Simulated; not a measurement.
Mg2TeS, ordered on the zincblende lattice (P-4m2) with 4 atoms a cell was put through the program (plane waves). The cell was relaxed with r2SCAN and then strained (biaxial +3.59 % in x and y, z held), with the atoms relaxed again with r2SCAN; k points keep the names of the unstrained zone.

The cell:
```
CELL_PARAMETERS angstrom
4.45403 0.00000 0.00000
0.00000 4.45403 0.00000
0.00000 0.00000 6.00792
ATOMIC_POSITIONS crystal
S 0.00000 0.00000 0.00000
Mg 0.00000 0.50000 0.78554
Te 0.50000 0.50000 0.50000
Mg 0.50000 0.00000 0.21446
```

Main lines of the log:
```
scf.n_extra_bands = 5 over 21 filled bands (N_el = 42.0): the run solves 26 bands
Pseudopotential: S, paw, valence charge 6, recommended cutoff 500 eV
Pseudopotential: Mg, paw, valence charge 10, recommended cutoff 500 eV
Pseudopotential: Te, paw, valence charge 16, recommended cutoff 500 eV
Crystal: 4 atoms, lattice volume = 119.188 Å³
Basis set: ecut = 500 eV, 3041 PW (Γ)
Symmetry: 8 space group operations
Space group: P-4m2 (ITA 115)
k-points: 30 of 144 (time reversal used)
preconditioner: auto → Resta (q_TF=auto, 2.293 Å⁻¹)  ε∞=3.0  [insulator: Δε(μ)=2.353 eV  ℏωp=13.6 eV]
SCF converged after 7 iterations
Free energy (F): -11758.565034 eV
Fermi energy:    3.449455 eV
--- Per-component energies (eV) ---
  E_band       = -1103.384056
  E_kinetic    = 436.119506
  E_local      = -5300.205111
  E_nonlocal   = -90.409749
  E_hartree    = 2302.785868
  E_xc         = -260.847982
  E_vxc        = -284.341423
  E_paw        = -5890.176879
  E_vpaw       = -486.572305
  E_vtau       = 16.458645
  E_ewald      = -2955.953319
  E_core_change = 0.122672
--- Forces (eV/Å), atoms counted from 1 ---
  atom   1  S       0.00000      0.00000      0.00000
  atom   2  Mg      0.00000      0.00000      0.00214
  atom   3  Te      0.00000      0.00000      0.00000
  atom   4  Mg      0.00000      0.00000    -0.00214
--- Stress (GPa, compression-positive) ---
       -3.189440       0.000000       0.000000
        0.000000      -3.189440       0.000000
        0.000000       0.000000      -2.400041
  P = ⅓ Tr σ = -2.9263 GPa (-29.263 kbar)
--- Band table (eV; the first three rows and the last of 30) ---
  k-point 0: bands = […, 0.4633, 1.5296, 1.5296, 3.1064, 3.4256, 3.4256, 5.7095, 7.3576, 7.7953, 10.1510, …]
  k-point 1: bands = […, 0.7038, 1.5922, 1.5922, 2.4041, 3.2983, 3.2983, 6.6112, 7.8291, 8.0274, 9.5572, …]
  k-point 2: bands = […, 1.3051, 1.4891, 1.6634, 1.6634, 3.1650, 3.1650, 7.6654, 8.3727, 8.6062, 8.7250, …]
  k-point 29: bands = […, 0.5012, 0.5012, 1.5323, 1.5323, 1.6670, 1.8797, 8.6406, 8.6553, 9.6841, 9.6841, …]
```

The file bands.tsv (bands near the Fermi energy, numbered from 0, rounded):
```tsv
# k_distance	band_16	band_17	band_18	band_19	band_20	band_21	band_22	band_23	band_24
# fermi_ev = 3.449455
# [0, 0, 0] at k_distance = 0.000000
# [0, 0.5, 0] at k_distance = 0.705336
# [0.5, 0.5, 0] at k_distance = 1.410673
# [0, 0, 0.5] at k_distance = 2.536920
# [0, 0.5, 0.5] at k_distance = 3.242257
# [0.5, 0.5, 0.5] at k_distance = 3.947593
# levels_relative_to = fermi_ev
0.000	-1.920	-1.920	-0.343	-0.024	-0.024	2.260	3.908	4.346	6.702
0.705	-2.421	-1.777	-1.641	-1.509	-0.051	4.764	4.968	5.630	6.377
1.411	-3.292	-1.601	-1.275	-1.275	-1.096	3.003	3.782	4.682	4.682
2.537	-1.960	-1.786	-1.786	-0.284	-0.284	4.216	4.923	5.157	5.276
3.242	-3.117	-1.628	-0.672	-0.629	0.000	3.491	4.664	6.029	6.722
3.948	-2.948	-1.917	-1.917	-1.782	-1.570	5.191	5.206	6.235	6.235
```
In order the rows are Γ, X, M, Z, R, A.

Problem. Which of these blocks stood in the input: relax, gw, phonons, dielectric, magnetization (spin_orbit)?

Solution. None of them. A single point prints forces and stress when the output block asks for them.

Problem. Which k mesh was typed?

Solution. 6×6×4, Γ-centred. This is one of several that fit.

Problem. How were the bands filled?

Solution. Fixed occupations.

Problem. Which functional?

Solution. r2SCAN. The term E_vtau belongs to a meta-GGA, which reads the kinetic-energy density. There is no exchange loop, so no exact exchange. Close relatives of this functional can't be ruled out from these lines alone.

Run as `dft run input.yaml --threads 4 --pin off --max-ram 3686MiB --backend cpu --events-out ev --progress --plain --runs-dir out`.

All values are calculated for a non-magnetic cell, which may be hypothetical.

Spin-orbit coupling is left out, which matters wherever the heavy atoms make up the band edges.

Time and hardware: the r2SCAN single point behind this (4 atoms in its input) took 8.7 s of wall time on 4 threads (processor not recorded). The program was a development build.
